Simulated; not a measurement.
# IrO2 (P4_2/mnm): test of the smearing width, by script

Wanted for IrO2 (P4_2/mnm): a test of the smearing width.

A COD entry behind a cell of this session may itself be a prediction, so a difference from it is no test against experiment.

All numbers are computed with an electronic-structure code through its Python package. Level of theory: DFT PBE, plane waves, PAW.

## (1) The system

The structure is tetragonal, space group P4_2/mnm (No. 136). The conventional cell has a = 4.505 Å, b = 4.505 Å, c = 3.159 Å, α = 90.00°, β = 90.00°, γ = 90.00°. Around Ir (site symmetry mmm) lie 6 O at 1.96 to 2.00 Å. Around O (site symmetry m2m) lie 3 Ir at 1.96 to 2.00 Å.

iro2.cif, read by the script:

```cif
data_IrO2
_cell_length_a 4.505100
_cell_length_b 4.505100
_cell_length_c 3.158600
_cell_angle_alpha 90.00000
_cell_angle_beta 90.00000
_cell_angle_gamma 90.00000
_symmetry_space_group_name_H-M 'P 1'
_symmetry_Int_Tables_number 1
loop_
_symmetry_equiv_pos_as_xyz
'x, y, z'
loop_
_atom_site_label
_atom_site_type_symbol
_atom_site_fract_x
_atom_site_fract_y
_atom_site_fract_z
Ir1 Ir    0.000000    0.000000    0.000000
Ir2 Ir    0.500000    0.500000    0.500000
O3 O    0.307700    0.307700    0.000000
O4 O    0.192300    0.807700    0.500000
O5 O    0.692300    0.692300    0.000000
O6 O    0.807700    0.192300    0.500000
```

## (2) Script

File run_smear.py:

```python
"""Smearing width test for IrO2."""

import dft
from ase.io import read
from tabulate import tabulate

params = {
    "kmesh": (5, 5, 7),
    "functional": "PBE",
}


def main() -> None:
    atoms = read("iro2.cif")
    system = dft.Crystal.from_ase(atoms)

    calculation = system.calculation()
    calculation = calculation.pseudopotentials("paw")
    calculation = calculation.basis(34 * dft.Ry).kpoints(mesh=params["kmesh"])
    calculation = calculation.functional(params["functional"])
    calculation = calculation.stress()

    rows = []
    for value in [0.25, 0.15, 0.1, 0.05, 0.025]:
        data = calculation.occupations("methfessel_paxton", width=value).run(threads=1, pin="off").report
        rows.append((value, data["free_energy_ev"] / len(data["lattice"]["sites"]), data["n_iterations"], sum(data["stress_gpa"][i][i] for i in range(3)) / 3, data["n_kpoints"]))

    print(tabulate(rows, headers=["width (eV)", "F/atom (eV)", "iterations", "P (GPa)", "k-points"], floatfmt=".4f", tablefmt="simple"))

    # differences from the last row
    for row in rows[:-1]:
        shift = 1000 * (row[1] - rows[-1][1])
        print(f"{row[0]}: {shift:+.2f} meV/atom" + ("  (within 1 meV)" if abs(shift) < 1 else ""))


if __name__ == "__main__":
    main()
```

## (3) The input behind the calls

The engine receives this input (first run):

```yaml
crystal:
  lattice:
    - [4.5051, 0.0, 0.0]
    - [0.0, 4.5051, 0.0]
    - [0.0, 0.0, 3.1586]
  atoms:
    - { symbol: Ir, position: [0.0, 0.0, 0.0] }
    - { symbol: Ir, position: [0.5, 0.5, 0.5] }
    - { symbol: O, position: [0.3077, 0.3077, 0.0] }
    - { symbol: O, position: [0.1923, 0.8077, 0.5] }
    - { symbol: O, position: [0.6923, 0.6923, 0.0] }
    - { symbol: O, position: [0.8077, 0.1923, 0.5] }
basis:
  ecutwfc: 462.593566181796
kpoints:
  mp_grid:
    grid: [5, 5, 7]
hamiltonian:
  xc: pbe
  pseudopotentials:
    kind: paw
scf:
  occupations:
    method: methfessel_paxton
    width: 0.25
output:
  stress: true
```

## (4) Launch

Launch:

```sh
$ python run_smear.py
```

Standard output:

```text
  width (eV)    F/atom (eV)    iterations    P (GPa)    k-points
------------  -------------  ------------  ---------  ----------
      0.2500     -4355.8751             6     5.0508          24
      0.1500     -4355.8741             7     5.0634          24
      0.1000     -4355.8735             7     5.0580          24
      0.0500     -4355.8731             7     5.0310          24
      0.0250     -4355.8731             7     5.0157          24
0.25: -2.00 meV/atom
0.15: -1.01 meV/atom
0.1: -0.40 meV/atom  (within 1 meV)
0.05: +0.01 meV/atom  (within 1 meV)
```

Wall time 14 s (1 thread of Arm Neoverse V1, shared host); peak memory 0.46 GiB.

## (5) Inputs of later runs

The engine's inputs for some of the other runs:

Run 3, against run 1:

```diff
@@ -25 +25 @@
-    width: 0.25
+    width: 0.1
```

Run 4, against run 1:

```diff
@@ -25 +25 @@
-    width: 0.25
+    width: 0.05
```

Run 5, against run 1:

```diff
@@ -25 +25 @@
-    width: 0.25
+    width: 0.025
```

## (6) Run by run

The 5 runs, in the order started:

```
run  width (eV)  energy from run 5 (meV/atom)  the same at zero width (meV/atom)  pressure (GPa)  SCF cycles  CPU time (s)
  1        0.25                         -2.00                              -1.48            5.05           6           2.8
  2        0.15                         -1.01                              -0.54            5.06           7           2.7
  3         0.1                         -0.40                              -0.09            5.06           7           2.7
  4        0.05                          0.01                               0.06            5.03           7           2.8
  5       0.025                          0.00                               0.00            5.02           7           2.6
```

Energies are free energies F = E - TS of the smeared occupations. 

## (7) Summary of results

```
                              quantity           value
                         runs compared               5
       last run but one, from the last  +0.01 meV/atom
within 5 meV/atom of the last run from            0.25
```

In words: Going from 0.025 to 0.25 eV changes F by -2.0 meV an atom. This scheme is built to cancel the term in the square of the width, so the shifts stay small and are partly the mesh's error. The pressure moves from 5.02 to 5.05 GPa. Notes:
- The run is spin-unpolarised.
- The mesh is modest for a metal, so energies can be off by several to tens of meV an atom and pressures by half a GPa or more; differences at equal mesh fare better.
- The narrowest width needs the finest mesh, so the last row is no converged reference.
- Pressure is positive in compression.
- Spin-orbit coupling, which matters for elements this heavy, is left out.
- At these settings the cell as given stands under about 5 GPa, so it isn't at this functional's equilibrium volume.
